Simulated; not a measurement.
input.yaml

```yaml
crystal:
  lattice:
    - [2.6358905191, 0.0, 0.0]
    - [0.0, 2.6358905191, 0.0]
    - [0.0, 0.0, 2.6358905191]
  atoms:
    - { symbol: Au, position: [0.0, 0.0, 0.0] }
hamiltonian:
  xc: lda
  pseudopotentials:
    kind: paw
    paw:
      Au: "pseudopotentials/Au.paw"
basis:
  ecutwfc: 420
  fft_grid_basis: typed
kpoints:
  mp_grid: { grid: [12, 12, 12], shift: [0, 0, 0] }
magnetization:
  spin_polarized: false
scf:
  occupations: { method: fermi_dirac, width: 0.1 }
relax:
  max_steps: 60
  f_tol: 0.01
  cell: {}
```

Terminal output

```
Warning: the record states the generating functional pbe (its physics header spells it `PBE`), which answers neither for hamiltonian.xc's functional nor for the lda family's — results may be inconsistent (PPs are generated against a specific XC)
Engine: dft, aarch64-unknown-linux-gnu
Pseudopotentials: kind: paw
Pseudopotential: Au, paw, valence charge 19, recommended cutoff 420 eV (normal) 
Functional definition: SPW92
  exchange = slater_x
  correlation = pw_c
Crystal: 1 atoms, lattice volume = 18.314 Å³
Basis set: ecut = 420 eV, 365 PW (Γ)
Bands: 14, of which v1, the nominal top of the filled ones, is band 10 counted from 1 (9 counted from 0)
Symmetry: 48 space group operations
Space group: Pm-3m (ITA 221), of the structure as read, at distance tolerance 2.6e-5 Å
k-points: 84 of 1728
Non-local potential: Au, projectors of the file, l = 0: 3, l = 1: 2, l = 2: 2, l = 3: 1
PAW form: soft (Blöchl's): semilocal exchange-correlation on the pseudo side does not see the compensation charge
PAW frozen core: Au, regenerated for the run's functional, and the local potential with it (the file was generated under x = pbe(κ = 0.804, μ = 0.2195149727645171), c = pbe(β = 0.06672455060314922))
PAW one-centre angular grid: Au, 590 points (default); XC on 64 Gauss nodes
Initial density: superposition of atomic densities (neutral atoms: chi_scale 0, normalization atom), corrected by the library's trained network
Initial wavefunctions: pseudopotential atomic-orbital guess
Functional: x = slater, c = lda
SCF iter   1: F=—  HF=-12864.676519 eV  |F-HF|=—  |Δ(HF+E_count)|=         —  Δρ=5.15e-3  dr2=2.93e-3  ethr=1.77e-3  ⟨swp⟩=4.9  Hψ=6077  notcnv=0
SCF iter   2: F=—  HF=-12864.676203 eV  |F-HF|=—  |Δ(HF+E_count)|=   3.16e-4  Δρ=2.64e-3  dr2=7.00e-4  ethr=1.54e-5  ⟨swp⟩=1.7  Hψ=2046  notcnv=0
SCF iter   3: F=—  HF=-12864.675973 eV  |F-HF|=—  |Δ(HF+E_count)|=   2.30e-4  Δρ=2.03e-4  dr2=4.60e-6  ethr=3.69e-6  ⟨swp⟩=2.1  Hψ=1507  notcnv=0
SCF iter   4: F=—  HF=-12864.675962 eV  |F-HF|=—  |Δ(HF+E_count)|=   1.08e-5  Δρ=8.93e-5  dr2=1.32e-6  ethr=2.42e-8  ⟨swp⟩=2.0  Hψ=1931  notcnv=0
iter 5 did not close the SCF: its close was put off for the readings that it lacked (scf_convergence_deferred on its scf_iter line)
SCF iter   5: F=-12864.675962 eV  HF=-12864.675962 eV  |F-HF|=6.58e-9  |Δ(HF+E_count)|=   2.57e-7  Δρ=1.23e-5  dr2=1.10e-8  ethr=6.97e-9  ⟨swp⟩=2.4  Hψ=1803  notcnv=0
SCF iter   6: F=-12864.675962 eV  HF=-12864.675962 eV  |F-HF|=3.46e-11  |Δ(HF+E_count)|=   2.43e-9  Δρ=7.66e-7  dr2=6.61e-11  ethr=5.81e-11  ⟨swp⟩=1.9  Hψ=3624  notcnv=0
SCF 1 converged in 6 iterations: F = -12864.675962 eV  dr2 = 6.61e-11
relax step   1: F+E_penalty+E_count = -12864.67596207 eV  Δ(F+E_penalty+E_count) = +0.000e0 eV  max|allowed force component| = 0.000e0 eV/Å  Δτ_max = 0.0000 Å  P = +5.819 GPa  Ω = 18.314 Å³  (6 SCF iters, dr2 threshold 1.00e-7 eV, accepted)
...
SCF iter   4: F=-12864.687465 eV  HF=-12864.687465 eV  |F-HF|=2.02e-10  |Δ(HF+E_count)|=   4.90e-8  Δρ=7.22e-6  dr2=2.40e-9  ethr=5.26e-10  ⟨swp⟩=4.0  Hψ=3400  notcnv=0
SCF 4 converged in 4 iterations: F = -12864.687465 eV  dr2 = 2.40e-9
relax step   4: F+E_penalty+E_count = -12864.68746549 eV  Δ(F+E_penalty+E_count) = -7.858e-5 eV  max|allowed force component| = 0.000e0 eV/Å  Δτ_max = 0.0000 Å  P = +0.033 GPa  Ω = 18.977 Å³  energy of the carried Pulay correction = -1.537e-4 eV  (4 SCF iters, dr2 threshold 1.00e-7 eV, accepted)
Initial wavefunctions: pseudopotential atomic-orbital guess (no wavefunctions were taken with the density)
iter 1 solved again at ethr=2.19e-9 eV; its pass at ethr=3.10e-3 eV (dr2=4.16e-7 eV) is discarded
SCF iter   1: F=—  HF=-12864.687601 eV  |F-HF|=—  |Δ(HF+E_count)|=         —  Δρ=1.12e-4  dr2=1.25e-7  ethr=2.19e-9  ⟨swp⟩=4.2  Hψ=10084  notcnv=0
SCF iter   2: F=—  HF=-12864.687601 eV  |F-HF|=—  |Δ(HF+E_count)|=   4.11e-7  Δρ=5.53e-5  dr2=2.85e-8  ethr=6.60e-10  ⟨swp⟩=2.0  Hψ=1972  notcnv=0
SCF iter   3: F=—  HF=-12864.687602 eV  |F-HF|=—  |Δ(HF+E_count)|=   2.64e-7  Δρ=1.25e-5  dr2=1.09e-8  ethr=1.50e-10  ⟨swp⟩=2.3  Hψ=1537  notcnv=0
SCF iter   4: F=—  HF=-12864.687602 eV  |F-HF|=—  |Δ(HF+E_count)|=   6.77e-9  Δρ=2.21e-6  dr2=7.75e-11  ethr=5.73e-11  ⟨swp⟩=2.6  Hψ=1903  notcnv=0
SCF iter   5: F=-12864.687602 eV  HF=-12864.687602 eV  |F-HF|=3.64e-12  |Δ(HF+E_count)|=  4.22e-10  Δρ=4.70e-8  dr2=1.73e-13  ethr=1.00e-12  ⟨swp⟩=5.0  Hψ=4247  notcnv=0
SCF 5 converged in 5 iterations: F = -12864.687602 eV  dr2 = 1.73e-13
relax step   5: F+E_penalty+E_count = -12864.68760161 eV  Δ(F+E_penalty+E_count) = -1.361e-4 eV  max|allowed force component| = 0.000e0 eV/Å  Δτ_max = 0.0000 Å  P = +0.025 GPa  Ω = 18.977 Å³  stress off target by 2.51e-2 GPa  SCF on the basis re-selected at this cell (its energy is not comparable with the rows above)  (5 SCF iters)
basis re-selected at this cell: Δ(F+E_penalty+E_count) = -1.361e-4 eV, ΔP = -0.007 GPa vs the last step (what re-selecting the basis moved, of the pressure what is left beyond the Pulay correction that the steps carried, after the strain that the cell walked since its last selection, with what the two solves' SCF thresholds leave and, on support functions, any second-order correction that the steps lacked; it is no measure of the basis error at this ecutwfc). This SCF's stress stands 2.51e-2 GPa from its target on what of the cell is left free (relax.cell.stress_tol is 5.00e-2 GPa) and its largest allowed force component is 0.00e0 eV/Å (relax.f_tol is 1.00e-2 eV/Å): within both
SCF converged after 5 iterations
Free energy (F): -12864.687602 eV
Harris-Foulkes:  -12864.687602 eV  (|F-HF|=3.64e-12)
Internal energy: -12864.674916 eV  (E = F + TS)
E sigma→0 (E₀):  -12864.681259 eV
Entropy (-TS):   -0.012685 eV (-12.685 meV/atom)
Fermi energy:    17.113527 eV
--- Per-component energies (eV) ---
  E_band       = -264.487802
  E_kinetic    = 605.704633
  E_local      = -1964.937671  (includes V_loc(G=0)·N_el)
  E_nonlocal   = 80.785857
  E_hartree    = 828.129413
  E_xc         = -226.764913
  E_vxc        = -275.077182  (∫ρ·V_xc dr)
  E_paw        = -9423.373461  (= ΣΔE_a)
  E_vpaw       = -367.223562  (= ΣTr[D̂ρ^β])
  E_aug_tail   = 0.001281  (compensation charges beyond the density's cutoff)
  E_ewald      = -2764.742772
  E_core_change = 0.522718  (= ΣΔE_core)
  E_smearing   = -0.012685  (= −TS)
  E_closure    = -0.000000  (closes the sum)
  Σ components = -12864.687602   (vs F -12864.687602, Δ=0.00e0)
--- Forces (eV/Å), atoms counted from 1 ---
  atom   1  Au    -0.00000000    -0.00000000     0.00000000
  max |Σ_I F_I| component: 1.31e-31 eV/Å
--- Stress (GPa, compression-positive) ---
        0.025137      -0.000000       0.000000
       -0.000000       0.025137      -0.000000
        0.000000      -0.000000       0.025137
  P = ⅓ Tr σ = 0.0251 GPa (0.251 kbar)
--- Relaxed structure (4 steps of the walk, 4 accepted, 1 SCFs on fresh bases) ---
  F+E_penalty+E_count = -12864.68760161 eV   max|allowed force component| = 0.000e0 eV/Å   (the final SCF, on the basis selected at the relaxed cell)
  cell:  # Å, volume = 18.9774 Å³
    - [2.6673447241464996, 1.2839532962581576e-34, -1.2839532962581572e-34]
    - [3.851859888774472e-34, 2.6673447241464987, -5.135813185032629e-34]
    - [-6.4197664812907865e-34, -5.135813185032629e-34, 2.6673447241464987]
  atoms:
    - { symbol: Au, position: [0.0, 0.0, 0.0] }
```

Launched by

```sh
dft run input.yaml --threads 2 --pin off --max-ram 5120MiB --backend cpu --events-out ev --progress --plain --runs-dir out
```

On 2 threads of Arm Neoverse V1 (shared host) this took about 3.3 s of wall time and 5.7 s of CPU time.
